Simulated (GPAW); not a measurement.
# CuO (P-6m2) in GPAW: single point with PBE

Aim: the single point of CuO with PBE.

All numbers are computed with GPAW 26.7.0; they aren't measurements. Logs are shortened: lines on timing, memory, paths and dates and some standing lists are left out, and cuts for length are marked. The log counts tension as positive stress, the text compression.

## Step 1: The crystal as given

The structure is hexagonal, space group P-6m2 (No. 187). The conventional cell has a = 2.836 Å, b = 2.836 Å, c = 2.768 Å, α = 90.00°, β = 90.00°, γ = 120.00°. Around Cu (site symmetry -6m2) lie 6 O at 2.14 Å. O (site symmetry -6m2) is surrounded by 6 Cu at 2.14 Å.

Measurements of this composition are mostly on another form, of space group No. 15.

## Step 2: Single point, PBE

Contents of run.py:

```python
from ase.io import read
from gpaw import PW
from gpaw.dft import DFT

atoms = read('CuO.cif')

dft = DFT(atoms,
          mode=PW(800),
          xc='PBE',
          kpts={'size': (11, 11, 10), 'gamma': True},
          occupations={'name': 'fermi-dirac', 'width': 0.05},
          nbands=19,
          convergence={'density': 1e-05, 'energy': 1e-05},
          maxiter=150,
          txt='gpaw.txt')
print(f'Energy: {dft.calculate_energy():.6f} eV')
print('Forces (eV/A):')
print(dft.calculate_forces().round(4))
print('Stress (eV/A^3):', dft.calculate_stress().round(6))
dft.write_gpw_file('gs.gpw')
```

Contents of CuO.cif:

```cif
data_CuO
_cell_length_a 2.83632511
_cell_length_b 2.83632511
_cell_length_c 2.76811278
_cell_angle_alpha 90.00000000
_cell_angle_beta 90.00000000
_cell_angle_gamma 120.00000000
_space_group_name_H-M_alt 'P1'
_space_group_name_Hall 'P 1'
_space_group_IT_number 1
loop_
_space_group_symop_operation_xyz
'x,y,z'
loop_
_atom_site_label
_atom_site_type_symbol
_atom_site_symmetry_multiplicity
_atom_site_Wyckoff_symbol
_atom_site_fract_x
_atom_site_fract_y
_atom_site_fract_z
_atom_site_occupancy
Cu1 Cu 1 a 0.0000000000 0.0000000000 0.0000000000 1
O1 O 1 a 0.6666666667 0.3333333333 0.5000000000 1
```

Potentials or basis: GPAW PAW data sets (gpaw-data 1.2.1), pw.

The run is started by

```bash
$ OMP_NUM_THREADS=1 python run.py
```

gpaw.txt:

```text
Diagonalizing LCAO Hamiltonian
Converting LCAO to pw mode

           O

       Cu

Atoms  # Å, Bohr magnetons
|   | symbol |        x |        y |        z |    initial magnetic moments |
|---|--------|----------|----------|----------|-----------------------------|
| 0 |     Cu | 0.000000 | 0.000000 | 0.000000 | ( 0.0000,  0.0000,  0.0000) |
| 1 |      O | 1.418163 | 0.818777 | 1.384056 | ( 0.0000,  0.0000,  0.0000) |

Unit cell  # Å
| periodic |         x |        y |        z |  lengths |     angles |
|----------|-----------|----------|----------|----------|------------|
|      yes |  2.836325 | 0.000000 | 0.000000 | 2.836325 |  90.000000 |
|      yes | -1.418163 | 2.456330 | 0.000000 | 2.836325 |  90.000000 |
|      yes |  0.000000 | 0.000000 | 2.768113 | 2.768113 | 120.000000 |

Number of symmetries: 12
Symmetry operations  # r_c * U_cc + t_c -> r_c
|    | kind |            matrix            |
|----|------|------------------------------|
|  0 |  σ   |  1, 1, 0,  0,-1, 0,  0, 0, 1 |
|  1 |  C2  |  1, 1, 0,  0,-1, 0,  0, 0,-1 |
|  2 |  E   |  1, 0, 0,  0, 1, 0,  0, 0, 1 |
|  3 |  σ   |  1, 0, 0,  0, 1, 0,  0, 0,-1 |
|  4 |  C3  |  0, 1, 0, -1,-1, 0,  0, 0, 1 |
|  5 |  S3  |  0, 1, 0, -1,-1, 0,  0, 0,-1 |
|  6 |  σ   |  0,-1, 0, -1, 0, 0,  0, 0, 1 |
|  7 |  C2  |  0,-1, 0, -1, 0, 0,  0, 0,-1 |
|  8 |  σ   | -1, 0, 0,  1, 1, 0,  0, 0, 1 |
|  9 |  C2  | -1, 0, 0,  1, 1, 0,  0, 0,-1 |
| 10 |  C3  | -1,-1, 0,  1, 0, 0,  0, 0, 1 |
| 11 |  S3  | -1,-1, 0,  1, 0, 0,  0, 0,-1 |

BZ-sampling:
  Number of BZ points: 1210
  Number of IBZ points: 96

  Monkhorst-Pack size: [11, 11, 10]
  Monkhorst-Pack shift: [0.0, 0.0, 0.05]

K-points  # in reciprocal-cell coordinates
|     |                                coordinates |     weight |
|-----|--------------------------------------------|------------|
|   0 | (  0.00000000,   0.00000000,   0.00000000) | 0.00082645 |
|   1 | (  0.00000000,   0.00000000,   0.10000000) | 0.00165289 |
|   2 | (  0.00000000,   0.00000000,   0.20000000) | 0.00165289 |
|   3 | (  0.00000000,   0.00000000,   0.30000000) | 0.00165289 |
|   4 | (  0.00000000,   0.00000000,   0.40000000) | 0.00165289 |
|   5 | (  0.00000000,   0.00000000,   0.50000000) | 0.00082645 |
|   6 | (  0.09090909,   0.00000000,   0.00000000) | 0.00495868 |
|   7 | (  0.09090909,   0.00000000,   0.10000000) | 0.00991736 |
|   8 | (  0.09090909,   0.00000000,   0.20000000) | 0.00991736 |
|   9 | (  0.09090909,   0.00000000,   0.30000000) | 0.00991736 |
| ... |                                            |            |
|  95 | (  0.45454545,   0.45454545,   0.50000000) | 0.00495868 |

Plane wave coefficients: 1021
Cutoff: 800.0 eV

Spin-components: 1 (collinear spins)
Bands:           19
Projectors:      11
Spin-degeneracy: 2
Datatype:        complex128

Parallelization:
  kpt:    1
  domain: 1
  band:   1

Density:
  Valence electrons: 17.0
  Components: 1
  Grid points: [20 20 20]
  Charge: 0.0  # |e|

Potential:
  Grid points: [20 20 20]

species:
  Cu:
    name:    Copper
    Z:       29.0
    valence: 11
    core:    18
    charge:  0.0  # [|e|]
    compensation charges:
      type: gauss
      rc: 0.33  # [Å]
      lmax: 2
    cutoffs:
      filter: 2.06  # [Å]
      core: 2.43  # [Å]
    projectors
    | kind |    occ | energy [eV] | rcut [Å] |
    |------|--------|-------------|----------|
    |   4s |  1.000 |      -4.609 |    1.164 |
    |   4p |  0.000 |      -0.698 |    1.164 |
    |   3d | 10.000 |      -5.039 |    1.058 |
    |    s |        |      22.603 |    1.164 |
    |    p |        |      26.513 |    1.164 |
    |    d |        |      22.172 |    1.058 |

    Using partial waves for Cu as LCAO basis

  O:
    name:    Oxygen
    Z:       8.0
    valence: 6
    core:    2
    charge:  0.0  # [|e|]
    compensation charges:
      type: gauss
      rc: 0.21  # [Å]
      lmax: 2
    cutoffs:
      filter: 1.17  # [Å]
      core: 0.83  # [Å]
    projectors
    | kind |    occ | energy [eV] | rcut [Å] |
    |------|--------|-------------|----------|
    |   2s |  2.000 |     -23.961 |    0.688 |
    |   2p |  4.000 |      -9.029 |    0.598 |
    |    s |        |       3.251 |    0.688 |
    |    p |        |      18.182 |    0.598 |
    |    d |        |       0.000 |    0.619 |

    Using partial waves for O as LCAO basis

Reference energy: -47062.304142  # eV

eigensolver:
  PPCG
  Converge bands: occupied
  niter=2

density mixing:
  MSR1-Mixer
  Pratt-step length: 0.05
  Maximum mixing coefficient: 0.75
  Old densities: 10
  SVD Regularization: 0.005
  Good broyden scale: 1.0
  Trust region scale: 1.0
  Backstep threshold: 4.0
  History deletion threshold: 6.0
  Fourier metric: weight=20.0, sigma=0.015

occupation numbers:
  Fermi-Dirac:
    width: 0.0500  # eV

poisson solver:
  ecut: 6400.0  # eV

xc functional:
  name: PBE with 2 nearest neighbor stencil

convergence criteria:
[... 6 lines left out ...]
|iter     | |      energy | eigst |  dens |
|---------|-|-------------|-------|-------|
|iter:   1| |  -12.279684 | -0.10 |       |
|iter:   2| |  -11.025353 | -2.16 | -0.89 |
|iter:   3| |   -9.352564 | -1.51 | -0.98 |
|iter:   4| |   -9.313318 | -3.28 | -1.57 |
|iter:   5| |   -9.304843 | -3.17 | -1.76 |
|iter:   6| |   -9.291961 | -3.68 | -2.00 |
|iter:   7| |   -9.291661 | -5.08 | -2.66 |
|iter:   8| |   -9.291640 | -6.33 | -3.28 |
|iter:   9| |   -9.291641c| -8.06c| -4.13 |
|iter:  10| |   -9.291641c| -7.80c| -4.71 |
|iter:  11| |   -9.291641c| -8.48c| -5.34c|
SCF steps: 11
Energy contributions relative to reference atoms: (reference = -47062.304142)

Energy contributions:
  Kinetic:           0.237463
  Coulomb:          -2.661620
  Zero:              0.291407
  External:          0.000000
  Xc:               -7.147055
  Entropy:          -0.023671
  Spinorbit:         0.000000
  ----------------------------
  Free energy:      -9.303477
  Extrapolated:     -9.291641

Forces  # eV/Ang
|        x |        y |       z |
|----------|----------|---------|
| -0.00000 | -0.00000 | 0.00000 |  # Cu   0
| -0.00000 | -0.00000 | 0.00000 |  # O    1

Stress tensor  # eV/Ang^3
|         x |         y |        z |
|-----------|-----------|----------|
| -0.024421 |  0.000000 | 0.000000 |
|  0.000000 | -0.024421 | 0.000000 |
|  0.000000 |  0.000000 | 0.036830 |

Writing to gs.gpw (mode='')

  __  _  _
 | _ |_)|_||  |
 |__||  | ||/\| - 26.7.0

Input parameters:
  mode=PW(ecut=800.0),
  convergence={'density': 1e-05, 'energy': 1e-05},
  kpts=MonkhorstPack(size=(11, 11, 10), gamma=True),
  maxiter=150,
  nbands=19,
  occupations=Occupations(name='fermi-dirac', width=0.05),
  xc=XC(name='PBE')
# Writing to gs.gpw (mode='')
```

Run time: 32 s. Hardware: 1 thread of Arm Neoverse V1, shared host; peak memory 0.2 GiB.

Results:

```
Free energy            : -9.3035 eV
Pressure               : 0.6 GPa
Band gap on the k mesh : none (metal or under the smearing width)
```

Levels at points of the mesh, in eV from the Fermi level:
| k point | band 7 | band 8 | band 9 | band 10 | band 11 | band 12 |
| --- | --- | --- | --- | --- | --- | --- |
| (0.00, 0.00, 0.00) | -1.73 | -0.13 | -0.13 | 1.10 | 15.20 | 16.69 |
| (0.00, 0.00, 0.50) | -1.51 | -0.18 | -0.18 | 7.16 | 7.64 | 21.03 |

Caveat: with this Cu data set, volumes or pressures lay over 1.5 % or 2 GPa off other programs in two to four cells of ten; an odd number of electrons without spin polarisation forces a metal; a magnetic or distorted state may lie lower; the run has no spin polarisation; semilocal functionals often make such compounds metallic where correlation or magnetic order opens a gap, which also shifts bond lengths. With open d or f shells a metallic result of PBE can be an artefact of self-interaction; +U or a hybrid may open a gap.
